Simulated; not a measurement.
**MnSe (rocksalt type): a single-point run**

The task is a single-point run on MnSe (rocksalt type). The structure is shown as the input types it.

Method: DFT, PBEsol, all-electron PAW with datasets made for the crystal, scalar-relativistic.

1 further run of the same task is left out (it didn't finish).

**1. The starting structure**

Symmetry: Fm-3m, No. 225, cubic system. The conventional cell has a = 5.026 Å, b = 5.026 Å, c = 5.026 Å, α = 90.00°, β = 90.00°, γ = 90.00°. Mn (site symmetry m-3m) is surrounded by 6 Se at 2.51 Å. Se (site symmetry m-3m) is surrounded by 6 Mn at 2.51 Å.

Coordinates:

```
Mn Se
1.0
     0.00000    2.51283    2.51283
     2.51283    0.00000    2.51283
     2.51283    2.51283    0.00000
Mn Se
1 1
Direct
  0.00000 0.00000 0.00000
  0.50000 0.50000 0.50000
```

**2. Input and run**

Contents of input.yaml:

```yaml
crystal:
  lattice:
    - [0.0, 2.5128345445, 2.5128345445]
    - [2.5128345445, 0.0, 2.5128345445]
    - [2.5128345445, 2.5128345445, 0.0]
  atoms:
    - { symbol: Mn, position: [0.0, 0.0, 0.0], spin: 3.0 }
    - { symbol: Se, position: [0.5, 0.5, 0.5] }
magnetization:
  spin_polarized: true
kpoints:
  mp_grid: { grid: [15, 15, 15] }
scf:
  occupations: { method: gaussian, width: 1.0 }
  max_iter: 60
hamiltonian:
  xc: pbesol
  pseudopotentials: { kind: all_electron, datasets: crystal }
output:
  forces: true
  stress: true
  eigenvalues: true
```

Launch:

```console
dft run input.yaml --threads 1 --pin off --max-ram 3072MiB --backend cpu --events-out ev --progress --plain --runs-dir out
```

**Question.** How will this run end, and is anything wrong with its input?

The run converged and reported no error, with warnings (crystal datasets made). That alone doesn't make the input a sound one.

In the input, scf.occupations.method is gaussian; scf.occupations.width is 1.0. A smearing this wide moves electrons out of filled levels into empty ones.

The test: set scf.occupations.method to fermi_dirac and scf.occupations.width to 0.08.

Run times: of two timed runs behind this (inputs of 2 atoms), the shorter took 18 s of wall time and the longer 19 s, on one thread of AMD EPYC 9R45 (Zen 5). The hosts were shared, so the times are rough. The program was a development build.
